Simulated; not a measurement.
**Stability checks on a candidate for ZrGe**

The structure comes from a generated guess, relaxed at this level; another structure or a mixture of phases may lie lower.

Computed with DFT PBE, scalar-relativistic, plane waves, PAW. Cutoff 420 eV, Γ-centred 18×18×18 mesh (2-atom cell), Gaussian smearing of 0.10 eV, no spin polarisation.

```
Zr Ge
1.0
     0.00000    2.73917    2.73917
     2.73917    0.00000    2.73917
     2.73917    2.73917    0.00000
Zr Ge
1 1
Direct
  0.50000 0.50000 0.50000
  0.00000 0.00000 0.00000
```

Formation energies are uncorrected and refer to the elements' standard structures at the same level.

**Question.** These tests were run: energy against the elements; random kick, then relaxation without symmetry; phonons at Γ. What do they show?

**Answer.**

```
                                         test                        result
                  energy against the elements                 −0.75 eV/atom
random kick, then relaxation without symmetry                       returns
                                 phonons at Γ  lowest optical mode 241 cm⁻¹
```

It fails none of these tests. Other phases of the system weren't compared here, so this isn't yet thermodynamic stability. Phonons away from Γ weren't computed.

The kick test ran on a coarse mesh. The run for the phonons used a 20×20×20 k mesh and Fermi–Dirac smearing of 0.15 eV.

Wall-clock times, where recorded: PBE single point (2 runs, 2 atoms), 1.3 to 3 s each; PBE cell relaxation (2 atoms), 16 s; PBE phonon run, 2.2 min. They ran on one thread of Arm Neoverse V2. The times give a sense of scale, and aren't a controlled comparison. The hosts were shared with other jobs. The program was a development build.
